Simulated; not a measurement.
## Be$_{2}$S$_{3}$ (C2) at 3 levels of theory

One geometry, relaxed with PBE; plane waves with PAW potentials, scalar-relativistic. No spin polarisation. Gaps are the least over mesh and band path; pressure is positive in compression, and isn't given for hybrids.

```xyz
5
Lattice="2.3600 -2.6053 0.0096 2.3600 2.6053 0.0096 -0.3261 0.0000 6.5110" Properties=species:S:1:pos:R:3 pbc="T T T"
Be    3.1514    1.1780    5.2950
Be    1.2425    1.1780    1.2352
S     1.7129    0.1433    4.2002
S     2.6809    0.1433    2.3299
S     2.3600    2.5681    0.0096
```

```tsv
level	cutoff (eV)	k mesh	gap (eV)	pressure (GPa)
PBE	420	8×8×4	1.31	0.0
```

Question: What comes out on the same cell with PBEsol, HSE06?

Answer:
```
 level  cutoff (eV)  k mesh  gap (eV)  pressure (GPa)
PBEsol          420   8×8×4      1.21            -2.4
 HSE06          420   6×6×4      2.32               -
```

It was reached by relaxing an invented guess, and it needn't be the stable form of this composition.

Timing: 5 of the runs behind this (inputs of 5 atoms) took 11 s to 7 min of wall time each (median 95 s), on one thread of Intel Xeon Platinum 8488C (Sapphire Rapids). The hosts were shared, so the times are rough. The program was a development build.
